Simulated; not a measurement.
# Calculated electric field gradients for Mo3S4 under strain

The cell is a COD entry, relaxed with PBE at fixed cell and then changed (z stretched by 3 %, ions relaxed).

```yaml
crystal:
  lattice:
    - [4.60000, 2.65581, 3.73547]
    - [-4.60000, 2.65581, 3.73547]
    - [0.00000, -5.31162, 3.73547]
  atoms:
    - { symbol: Mo, position: [0.21430, 0.40583, 0.55433] }
    - { symbol: Mo, position: [0.55433, 0.21430, 0.40583] }
    - { symbol: Mo, position: [0.40583, 0.55433, 0.21430] }
    - { symbol: Mo, position: [0.78570, 0.59417, 0.44567] }
    - { symbol: Mo, position: [0.44567, 0.78570, 0.59417] }
    - { symbol: Mo, position: [0.59417, 0.44567, 0.78570] }
    - { symbol: S, position: [0.22726, 0.22726, 0.22726] }
    - { symbol: S, position: [0.77274, 0.77274, 0.77274] }
    - { symbol: S, position: [0.39241, 0.12992, 0.73533] }
    - { symbol: S, position: [0.73533, 0.39241, 0.12992] }
    - { symbol: S, position: [0.12992, 0.73533, 0.39241] }
    - { symbol: S, position: [0.60759, 0.87008, 0.26467] }
    - { symbol: S, position: [0.26467, 0.60759, 0.87008] }
    - { symbol: S, position: [0.87008, 0.26467, 0.60759] }
```

Atoms are numbered from 1 in the order listed; like atoms form one site, named after its first atom.

The numbers come from a DFT calculation (PBE, plane waves and PAW, scalar-relativistic, 420 eV cutoff, Γ-centred 6×6×6 k-points, Fermi–Dirac smearing 0.05 eV).

V_zz is the principal component of the electric field gradient with the largest magnitude, η = (V_xx − V_yy)/V_zz and C_Q = eQV_zz/h. Directions are in the Cartesian axes of the cell vectors above, for the atom listed; none is given where the gradient is under 0.02 or η is above 0.95.

(1) Give the quadrupolar parameters of the distinct sites.

Results:

(1) 

```
site  first atom                              first shell  V_zz (10²¹ V/m²)     η  direction of V_zz (x, y, z)
  Mo           1  5 S at 2.42–2.45 Å; also 2 Mo at 2.72 Å             -1.61  0.59              0.49 0.74 -0.47
  S7           7                           3 Mo at 2.42 Å             -1.45  0.00               0.00 0.00 1.00
  S9           9                      4 Mo at 2.44–2.45 Å             -4.26  0.84               0.45 0.00 0.89
```

An axis of threefold or higher order runs through S7, so V_zz lies along it and η is zero.

The run finds no gap above 0.1 eV (a metal, or nearly one), so the gradients can move by 10 % or more with the k-mesh. Without spin–orbit coupling (the program notes it for Mo) the gradients can shift by some per cent, and by up to a factor of two, as the program warns.

Time and hardware: the run behind this (14 atoms in its input) needed 68 s (wall time) on 4 threads of Intel Xeon Platinum 8259CL (Skylake/Cascade Lake), with a peak memory of 1.3 GiB. The command was `dft run input.yaml --threads 4 --pin off --max-ram 8192MiB --backend cpu --events-out ev --progress --plain --runs-dir out`. The host was shared, so the time is rough. The program was a development build.
